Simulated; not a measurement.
# The perfect armchair GaN nanoribbon (N = 10, H edges), part 2 of 3

Aim: is the armchair GaN nanoribbon (N = 10, H edges) a metal or a semiconductor?

DFT PBE, plane waves, PAW; relaxation of a wire's period (the session's first sound run).

So far. Step 2 (The relaxed wire): The cell's length comes to 5.568 Å with spin left out.

### Step 3. The perfect wire

This step: DFT PBE, plane waves, PAW; bands of a perfect wire.

At the relaxed period the bands are computed along the axis; those that cross an energy going forward count the channels that a perfect wire would open there.

Input file input.yaml:

```yaml
crystal:
  lattice:
    - [24.069, 0.0, 0.0]
    - [0.0, 7.0, 0.0]
    - [0.0, 0.0, 5.5680282045]
  atoms:
    - { symbol: Ga, position: [0.198718158, 0.5, 0.995838926] }
    - { symbol: Ga, position: [0.333065692, 0.5, 0.003116634] }
    - { symbol: Ga, position: [0.466521486, 0.5, 0.0028703] }
    - { symbol: Ga, position: [0.59986949, 0.5, 0.002903463] }
    - { symbol: Ga, position: [0.732923818, 0.5, 0.003841573] }
    - { symbol: "N", position: [0.202751961, 0.5, 0.3244872] }
    - { symbol: "N", position: [0.333501406, 0.5, 0.336080639] }
    - { symbol: "N", position: [0.466788021, 0.5, 0.336035791] }
    - { symbol: "N", position: [0.600213642, 0.5, 0.33614924] }
    - { symbol: "N", position: [0.733810152, 0.5, 0.336453198] }
    - { symbol: H, position: [0.857615331, 0.5, 0.358712433] }
    - { symbol: H, position: [0.16631495, 0.5, 0.417564655] }
    - { symbol: Ga, position: [0.267076182, 0.5, 0.503841573] }
    - { symbol: Ga, position: [0.40013051, 0.5, 0.502903463] }
    - { symbol: Ga, position: [0.533478514, 0.5, 0.5028703] }
    - { symbol: Ga, position: [0.666934308, 0.5, 0.503116634] }
    - { symbol: Ga, position: [0.801281842, 0.5, 0.495838926] }
    - { symbol: "N", position: [0.266189848, 0.5, 0.836453198] }
    - { symbol: "N", position: [0.399786358, 0.5, 0.83614924] }
    - { symbol: "N", position: [0.533211979, 0.5, 0.836035791] }
    - { symbol: "N", position: [0.666498594, 0.5, 0.836080639] }
    - { symbol: "N", position: [0.797248039, 0.5, 0.8244872] }
    - { symbol: H, position: [0.142384669, 0.5, 0.858712433] }
    - { symbol: H, position: [0.83368505, 0.5, 0.917564655] }
kpoints:
  mp_grid: { grid: [1, 1, 15] }
  band_path: { path: ["Γ", Z], npoints: 90 }
scf:
  occupations: { method: fermi_dirac, width: 0.05 }
hamiltonian:
  xc: pbe
output:
  dos: { e_range: [-5, 4] }
  write_potential: true
  write_density: true
  volumetric_format: npy
```

Run with:

```
$ dft run input.yaml --threads 4 --pin off --max-ram 16384MiB --backend cpu --events-out ev --progress --plain --runs-dir out
```

Numbers of over 12 decimals in the logs are rounded to 6 here.

Output:

```text
[...]
Crystal: 24 atoms, lattice volume = 938.118 Å³
Basis set: ecut = 420 eV, 18289 PW (Γ)
Bands: 116, of which v1, the nominal top of the filled ones, is band 92 counted from 1 (91 counted from 0)
Symmetry: 4 space group operations
[...]
k-points: 8 of 15 (time reversal used)
[...]
SCF iter   1: F=—  HF=-41735.279833 eV  |F-HF|=—  |Δ(HF+E_count)|=         —  Δρ=2.22e-3  dr2=3.80e-2  ethr=1.77e-3  ⟨swp⟩=6.0  Hψ=3990  notcnv=0  defer=9
[...]
SCF iter   8: F=-41735.302475 eV  HF=-41735.302475 eV  |F-HF|=2.82e-8  |Δ(HF+E_count)|=   4.72e-7  Δρ=2.31e-6  dr2=5.06e-8  ethr=5.43e-11  ⟨swp⟩=10.9  Hψ=3952  notcnv=0
SCF 1 converged in 8 iterations: F = -41735.302475 eV  dr2 = 5.06e-8
[...]
NSCF: frozen V_eff on 91 k-points
WARN: The output density's exchange-correlation potential varies sharply where the density is thin. Do not read a vacuum level from v_tot or v_xc, or from such a field of the output density. On a cell that repeats whose density bears no net charge and no dipole along the vacuum's axis use v_es (v_loc + v_h of the components); under efield.dipole_correction with no amplitude use v_es + v_field, which holds any externa [...]
SCF converged after 8 iterations
Free energy (F): -41735.302475 eV
[...]
Internal energy: -41735.302475 eV  (E = F + TS)
E sigma→0 (E₀):  -41735.302475 eV
Fermi energy:    -0.459588 eV
[...]
--- Band table (eV; the first three rows and the last of 8) ---
  k-point 0: bands = [... 88 lower, -1.8847, -1.8301, -1.7026, -1.6799, 0.7021, 1.4108, 2.1882, 2.8276, ... 20 higher]
  k-point 1: bands = [... 88 lower, -1.8876, -1.8620, -1.7268, -1.6940, 0.7617, 1.4369, 2.1941, 2.8266, ... 20 higher]
  k-point 2: bands = [... 88 lower, -1.9537, -1.8971, -1.7960, -1.7352, 0.9231, 1.5161, 2.2153, 2.8199, ... 20 higher]
  k-point 7: bands = [... 88 lower, -2.3707, -2.2489, -2.0705, -2.0247, 2.2801, 2.5379, 2.6007, 2.7378, ... 20 higher]
```

It took 5 min on 4 threads of Arm Neoverse V1, shared host; peak memory 5.5 GiB; 20 min of CPU time.

Numbers from this step:

- band gap: 2.382 eV

Electronic bands along the path, in eV, zero at the Fermi level; v1 is the highest filled band, c1 the lowest empty one:

```
  point     v4     v3     v2     v1    c1    c2    c3    c4
      Γ  -1.43  -1.37  -1.24  -1.22  1.16  1.87  2.65  3.29
halfway  -1.76  -1.57  -1.45  -1.41  1.81  2.24  2.78  3.25
      Z  -1.85  -1.85  -1.59  -1.59  2.88  2.88  3.14  3.14
```

The gap is 2.38 eV, with spin left out.

The path shows a direct gap of 2.38 eV (valence top at Γ, conduction bottom at Γ).

### Step 4. Strain along the wire, period over the relaxed period 0.96, k-mesh 1×1×12

This step: DFT PBE, plane waves, PAW; relaxation at a fixed period.

The period is set to 0.96 times the relaxed one and the atoms relax within it: strain changes bond lengths and angles, which shifts the bands against each other. Against the first PBE run of this kind, the mesh along the wire has 12 points against 15.

The cell differs from the one that the last finished run ended in (c 5.568 → 5.345 Å).

Changes to input.yaml since step 3:

```diff
@@ -4,3 +4,3 @@
     - [0.0, 7.0, 0.0]
-    - [0.0, 0.0, 5.5680282045]
+    - [0.0, 0.0, 5.3453070763]
   atoms:
@@ -31,3 +31,3 @@
 kpoints:
-  mp_grid: { grid: [1, 1, 15] }
+  mp_grid: { grid: [1, 1, 12] }
   band_path: { path: ["Γ", Z], npoints: 90 }
@@ -37,6 +37,6 @@
   xc: pbe
+relax:
+  max_steps: 40
+  f_tol: 0.02
 output:
-  dos: { e_range: [-5, 4] }
-  write_potential: true
-  write_density: true
-  volumetric_format: npy
+  stress: true
```

Output:

```text
Warning: output.stress: scf.convergence.dr2_threshold = 1e-7 eV (the SCF's general default) is looser than the 2.4e-9 eV advised for a printed stress (1e-10 eV for each atom of the cell: 24). What an SCF threshold leaves in a stress goes as its square root, and in the free energy as the threshold itself, and one threshold admits the most on a small cell: [figures from the program's tests cut] Every solve of this run  [...]
[...]
Crystal: 24 atoms, lattice volume = 900.593 Å³
Basis set: ecut = 420 eV, 17575 PW (Γ), exchange–correlation on 324×96×72 points (8 copies of the dense FFT grid, shifted against one another)
Bands: 116, of which v1, the nominal top of the filled ones, is band 92 counted from 1 (91 counted from 0)
Symmetry: 4 space group operations
[...]
k-points: 7 of 12 (time reversal used)
[...]
SCF iter   1: F=—  HF=-41734.473410 eV  |F-HF|=—  |Δ(HF+E_count)|=         —  Δρ=2.22e-3  dr2=3.47e-2  ethr=1.77e-3  ⟨swp⟩=6.0  Hψ=3492  notcnv=0  defer=14
[...]
SCF iter   6: F=-41734.503182 eV  HF=-41734.503181 eV  |F-HF|=8.22e-7  |Δ(HF+E_count)|=   1.13e-5  Δρ=2.41e-5  dr2=5.66e-6  ethr=5.43e-9  ⟨swp⟩=5.0  Hψ=2865  notcnv=0
SCF 1 converged in 6 iterations: F = -41734.503182 eV  dr2 = 5.66e-6
[...]
relax step   1: F+E_penalty+E_count = -41734.50318217 eV  Δ(F+E_penalty+E_count) = +0.000e0 eV  max|allowed force component| = 1.298e0 eV/Å  Δτ_max = 0.0000 Å  (6 SCF iters, dr2 threshold 1.00e-5 eV, accepted)
[...]
SCF iter   6: F=-41734.763188 eV  HF=-41734.763194 eV  |F-HF|=6.53e-6  |Δ(HF+E_count)|=   3.61e-6  Δρ=4.10e-5  dr2=1.48e-5  ethr=5.43e-8  ⟨swp⟩=3.0  Hψ=2578  notcnv=0
SCF 2 converged in 6 iterations: F = -41734.763188 eV  dr2 = 1.48e-5
relax step   2: F+E_penalty+E_count = -41734.76318785 eV  Δ(F+E_penalty+E_count) = -2.600e-1 eV  max|allowed force component| = 6.408e-1 eV/Å  Δτ_max = 0.0932 Å  (6 SCF iters, dr2 threshold 1.00e-4 eV, accepted)
SCF iter   1: F=—  HF=-41734.933203 eV  |F-HF|=—  |Δ(HF+E_count)|=         —  Δρ=5.92e-3  dr2=1.99e-1  ethr=1.12e-3  ⟨swp⟩=4.1  Hψ=1984  notcnv=0  defer=97
[...]
SCF iter   6: F=-41734.878169 eV  HF=-41734.878176 eV  |F-HF|=7.53e-6  |Δ(HF+E_count)|=   6.75e-6  Δρ=3.84e-5  dr2=1.32e-5  ethr=1.39e-8  ⟨swp⟩=5.0  Hψ=2873  notcnv=0
SCF 3 converged in 6 iterations: F = -41734.878169 eV  dr2 = 1.32e-5
[...]
relax step   3: F+E_penalty+E_count = -41734.87816866 eV  Δ(F+E_penalty+E_count) = -1.150e-1 eV  max|allowed force component| = 1.397e-1 eV/Å  Δτ_max = 0.0712 Å  (6 SCF iters, dr2 threshold 2.57e-5 eV, accepted)
[...]
relax step   4: F+E_penalty+E_count = -41734.87847231 eV  Δ(F+E_penalty+E_count) = -3.037e-4 eV  max|allowed force component| = 1.210e-1 eV/Å  Δτ_max = 0.0231 Å  (6 SCF iters, dr2 threshold 1.22e-6 eV, accepted)
[...]
relax step   5: F+E_penalty+E_count = -41734.88013079 eV  Δ(F+E_penalty+E_count) = -1.658e-3 eV  max|allowed force component| = 1.271e-2 eV/Å  Δτ_max = 0.0165 Å  (6 SCF iters, dr2 threshold 9.15e-7 eV, accepted)
[...]
SCF iter   3: F=-41734.880131 eV  HF=-41734.880131 eV  |F-HF|=4.96e-9  |Δ(HF+E_count)|=   7.27e-9  Δρ=1.14e-6  dr2=9.65e-9  ethr=1.82e-11  ⟨swp⟩=2.0  Hψ=2563  notcnv=0
SCF 6 converged in 3 iterations: F = -41734.880131 eV  dr2 = 9.65e-9
relax step   6: F+E_penalty+E_count = -41734.88013084 eV  Δ(F+E_penalty+E_count) = -4.526e-8 eV  max|allowed force component| = 1.259e-2 eV/Å  Δτ_max = 0.0000 Å  (3 SCF iters, accepted)
[...]
the band table was solved once a step of the walk had ended and its energy, with any forces and stress, was formed, with the checks that follow a solve (4214 applications of the Hamiltonian). They found nothing against the state; the energy, forces and stress were not computed again (output.eigenvalues in the input reference)
[...]
SCF converged after 3 iterations
Free energy (F): -41734.880131 eV
[...]
Internal energy: -41734.880131 eV  (E = F + TS)
E sigma→0 (E₀):  -41734.880131 eV
Fermi energy:    -0.231326 eV
[...]
--- Forces (eV/Å), atoms counted from 1 ---
  atom   1  Ga    -0.00991279     0.00000000    -0.00136983
  atom   2  Ga    -0.00560042     0.00000000     0.00064912
  atom   3  Ga    -0.00012612     0.00000000     0.00038669
  atom   4  Ga    -0.00039728     0.00000000     0.00142412
  atom   5  Ga     0.01232974     0.00000000    -0.00193581
  atom   6  N      0.01136636     0.00000000    -0.00503545
  atom   7  N      0.00005775     0.00000000    -0.00200036
  atom   8  N     -0.00061799     0.00000000    -0.00019969
  atom   9  N     -0.00105574     0.00000000     0.00018590
  atom  10  N     -0.01258633     0.00000000     0.00973109
  atom  11  H      0.00405463     0.00000000    -0.00114568
  atom  12  H      0.00411218     0.00000000    -0.00066762
  atom  13  Ga    -0.01232974     0.00000000    -0.00193581
  atom  14  Ga     0.00039728     0.00000000     0.00142412
  atom  15  Ga     0.00012612     0.00000000     0.00038669
  atom  16  Ga     0.00560042     0.00000000     0.00064912
  atom  17  Ga     0.00991279     0.00000000    -0.00136983
  atom  18  N      0.01258633     0.00000000     0.00973109
  atom  19  N      0.00105574     0.00000000     0.00018590
  atom  20  N      0.00061799     0.00000000    -0.00019969
  atom  21  N     -0.00005775     0.00000000    -0.00200036
  atom  22  N     -0.01136636     0.00000000    -0.00503545
  atom  23  H     -0.00405463     0.00000000    -0.00114568
  atom  24  H     -0.00411218     0.00000000    -0.00066762
  max |Σ_I F_I| component: 4.49e-5 eV/Å
--- Stress (GPa, compression-positive) ---
        0.002318       0.000000       0.000000
        0.000000       0.258523       0.000000
        0.000000       0.000000       3.587068
  P = ⅓ Tr σ = 1.2826 GPa (12.826 kbar)
--- Band table (eV; the first three rows and the last of 7) ---
  k-point 0: bands = [... 88 lower, -1.6077, -1.6062, -1.5240, -1.5045, 0.9846, 1.6766, 2.4306, 3.0267, ... 20 higher]
  k-point 1: bands = [... 88 lower, -1.7136, -1.6581, -1.5459, -1.5440, 1.0706, 1.7136, 2.4428, 3.0146, ... 20 higher]
  k-point 2: bands = [... 88 lower, -1.8054, -1.7909, -1.6565, -1.6099, 1.2944, 1.8289, 2.4861, 2.9755, ... 20 higher]
  k-point 6: bands = [... 88 lower, -2.1833, -2.1833, -1.9322, -1.9322, 2.6230, 2.6230, 2.8355, 2.8355, ... 20 higher]
--- Relaxed structure (6 steps of the walk, 6 accepted, 0 SCFs on fresh bases) ---
  F+E_penalty+E_count = -41734.88013084 eV   max|allowed force component| = 1.259e-2 eV/Å
  atoms:
    - { symbol: Ga, position: [0.192355, 0.5, 0.990620] }
    - { symbol: Ga, position: [0.329725, 0.5, -0.00177748] }
    - { symbol: Ga, position: [0.465814, 0.5, -0.0017221] }
    - { symbol: Ga, position: [0.601721, 0.5, -0.00163305] }
    - { symbol: Ga, position: [0.737284, 0.5, -0.000873113] }
    - { symbol: N, position: [0.196355, 0.5, 0.330166] }
    - { symbol: N, position: [0.330384, 0.5, 0.340466] }
    - { symbol: N, position: [0.466202, 0.5, 0.340556] }
    - { symbol: N, position: [0.602200, 0.5, 0.340697] }
    - { symbol: N, position: [0.738547, 0.5, 0.341719] }
    - { symbol: H, position: [0.862809, 0.5, 0.340116] }
    - { symbol: H, position: [0.161185, 0.5, 0.435719] }
    - { symbol: Ga, position: [0.262716, 0.5, 0.499127] }
    - { symbol: Ga, position: [0.398279, 0.5, 0.498367] }
    - { symbol: Ga, position: [0.534186, 0.5, 0.498278] }
    - { symbol: Ga, position: [0.670275, 0.5, 0.498223] }
    - { symbol: Ga, position: [0.807645, 0.5, 0.490620] }
    - { symbol: N, position: [0.261453, 0.5, 0.841719] }
    - { symbol: N, position: [0.397800, 0.5, 0.840697] }
    - { symbol: N, position: [0.533798, 0.5, 0.840556] }
    - { symbol: N, position: [0.669616, 0.5, 0.840466] }
    - { symbol: N, position: [0.803645, 0.5, 0.830166] }
    - { symbol: H, position: [0.137191, 0.5, 0.840116] }
    - { symbol: H, position: [0.838815, 0.5, 0.935719] }
```

Elapsed: 5.9 min, on 4 threads; peak memory 5.4 GiB; 23 min of CPU time.

The steps of the relaxation:

```
step  energy less that of the first step (eV)  largest force component (eV/Å)
   1                                   0.0000                          1.2976
   2                                  -0.2600                          0.6408
   3                                  -0.3750                          0.1397
   4                                  -0.3753                          0.1210
   5                                  -0.3769                          0.0127
   6                                  -0.3769                          0.0126
```

Forces are held to the 4 operations that the run works with; a distortion that breaks them can't arise in this run.

The atoms that moved most (Å):

```
atom      dx     dy      dz  length
 H11   0.125  0.000  -0.099   0.160
 H23  -0.125  0.000  -0.099   0.160
 H12  -0.123  0.000   0.097   0.157
 H24   0.123  0.000   0.097   0.157
  N6  -0.154  0.000   0.030   0.157
 N22   0.154  0.000   0.030   0.157
 Ga1  -0.153  0.000  -0.028   0.156
Ga17   0.153  0.000  -0.028   0.156
```

The relaxed structure:

```xyz
24
Lattice="24.0690 0.0000 0.0000 0.0000 7.0000 0.0000 0.0000 0.0000 5.3453" Properties=species:S:1:pos:R:3
Ga    4.6298    3.5000    5.2952
Ga    7.9362    3.5000   -0.0095
Ga   11.2117    3.5000   -0.0092
Ga   14.4828    3.5000   -0.0087
Ga   17.7457    3.5000   -0.0047
N     4.7261    3.5000    1.7648
N     7.9520    3.5000    1.8199
N    11.2210    3.5000    1.8204
N    14.4944    3.5000    1.8211
N    17.7761    3.5000    1.8266
H    20.7670    3.5000    1.8180
H     3.8796    3.5000    2.3291
Ga    6.3233    3.5000    2.6680
Ga    9.5862    3.5000    2.6639
Ga   12.8573    3.5000    2.6634
Ga   16.1328    3.5000    2.6632
Ga   19.4392    3.5000    2.6225
N     6.2929    3.5000    4.4992
N     9.5746    3.5000    4.4938
N    12.8480    3.5000    4.4930
N    16.1170    3.5000    4.4925
N    19.3429    3.5000    4.4375
H     3.3020    3.5000    4.4907
H    20.1894    3.5000    5.0017
```

This step gave:

- band gap: 2.489 eV

The electronic bands at the labelled points (eV, zero at the Fermi level; v1 is the highest filled band, c1 the lowest empty one):

```
  point     v4     v3     v2     v1    c1    c2    c3    c4
      Γ  -1.38  -1.37  -1.29  -1.27  1.22  1.91  2.66  3.26
halfway  -1.79  -1.62  -1.56  -1.48  1.83  2.26  2.81  3.15
      Z  -1.95  -1.95  -1.70  -1.70  2.85  2.85  3.07  3.07
```

The gap is 2.49 eV, against 2.38 eV under PBE at the relaxed period.

### Step 5. Strain along the wire, period over the relaxed period 0.98, k-mesh 1×1×11

The period is set to 0.98 times the relaxed one and the atoms relax within it: strain changes bond lengths and angles, which shifts the bands against each other. Against the first PBE run of this kind, the mesh along the wire has 11 points against 15.

The cell differs from the one that the last finished run ended in (c 5.345 → 5.457 Å).

Changes to input.yaml since step 4:

```diff
@@ -4,3 +4,3 @@
     - [0.0, 7.0, 0.0]
-    - [0.0, 0.0, 5.3453070763]
+    - [0.0, 0.0, 5.4566676404]
   atoms:
@@ -31,3 +31,3 @@
 kpoints:
-  mp_grid: { grid: [1, 1, 12] }
+  mp_grid: { grid: [1, 1, 11] }
   band_path: { path: ["Γ", Z], npoints: 90 }
```

Output:

```text
[...]
Crystal: 24 atoms, lattice volume = 919.356 Å³
Basis set: ecut = 420 eV, 17929 PW (Γ), exchange–correlation on 324×96×80 points (8 copies of the dense FFT grid, shifted against one another)
Bands: 116, of which v1, the nominal top of the filled ones, is band 92 counted from 1 (91 counted from 0)
Symmetry: 4 space group operations
[...]
- { symbol: Ga, position: [0.668544, 0.5, 0.500874] }
    - { symbol: Ga, position: [0.804365, 0.5, 0.493357] }
    - { symbol: N, position: [0.263919, 0.5, 0.838948] }
    - { symbol: N, position: [0.398829, 0.5, 0.838302] }
    - { symbol: N, position: [0.533484, 0.5, 0.838195] }
    - { symbol: N, position: [0.667990, 0.5, 0.838149] }
    - { symbol: N, position: [0.800370, 0.5, 0.827362] }
    - { symbol: H, position: [0.139939, 0.5, 0.849190] }
    - { symbol: H, position: [0.836196, 0.5, 0.926416] }
[key lines of the parts left out:]
SCF converged after 6 iterations
Free energy (F): -41735.196393 eV
Fermi energy:    -0.344234 eV
P = ⅓ Tr σ = 0.6885 GPa (6.885 kbar)
```

The job ended after 5.6 min (4 threads; peak memory 5.5 GiB; 22 min of CPU time).

The steps of the relaxation:

```
step  energy less that of the first step (eV)  largest force component (eV/Å)
   1                                   0.0000                          0.5691
   2                                  -0.0581                          0.2850
   3                                  -0.0824                          0.0600
   4                                  -0.0825                          0.0430
   5                                  -0.0827                          0.0133
```

The run keeps the 4 symmetry operations that it works with, so distortions that break them were not tested.

The atoms that moved most (Å):

```
atom      dx     dy      dz  length
 H23  -0.059  0.000  -0.052   0.079
 H11   0.059  0.000  -0.052   0.079
 H12  -0.060  0.000   0.048   0.077
 H24   0.060  0.000   0.048   0.077
 N22   0.075  0.000   0.016   0.077
  N6  -0.075  0.000   0.016   0.077
 Ga1  -0.074  0.000  -0.014   0.075
Ga17   0.074  0.000  -0.014   0.075
```

The relaxed structure:

```xyz
24
Lattice="24.0690 0.0000 0.0000 0.0000 7.0000 0.0000 0.0000 0.0000 5.4567" Properties=species:S:1:pos:R:3
Ga    4.7087    3.5000    5.4204
Ga    7.9778    3.5000    0.0048
Ga   11.2203    3.5000    0.0043
Ga   14.4595    3.5000    0.0046
Ga   17.6911    3.5000    0.0089
N     4.8049    3.5000    1.7863
N     7.9912    3.5000    1.8452
N    11.2286    3.5000    1.8454
N    14.4696    3.5000    1.8460
N    17.7167    3.5000    1.8495
H    20.7008    3.5000    1.9054
H     3.9426    3.5000    2.3268
Ga    6.3779    3.5000    2.7372
Ga    9.6095    3.5000    2.7329
Ga   12.8487    3.5000    2.7327
Ga   16.0912    3.5000    2.7331
Ga   19.3603    3.5000    2.6921
N     6.3523    3.5000    4.5779
N     9.5994    3.5000    4.5743
N    12.8404    3.5000    4.5738
N    16.0778    3.5000    4.5735
N    19.2641    3.5000    4.5146
H     3.3682    3.5000    4.6337
H    20.1264    3.5000    5.0551
```

The gap is 2.46 eV, against 2.38 eV under PBE at the relaxed period.

(Part 2 of 3 ends here.)

[Logs are printed without paths, hosts, clocks, repeated set-up lines and the standing remarks that a program may print on its own settings, such as how far it seeks lower states.]

[Hosts, paths, dates, database ids (printed as entryN), source tags and the programs' standing remarks are cut or masked in the printed files.]
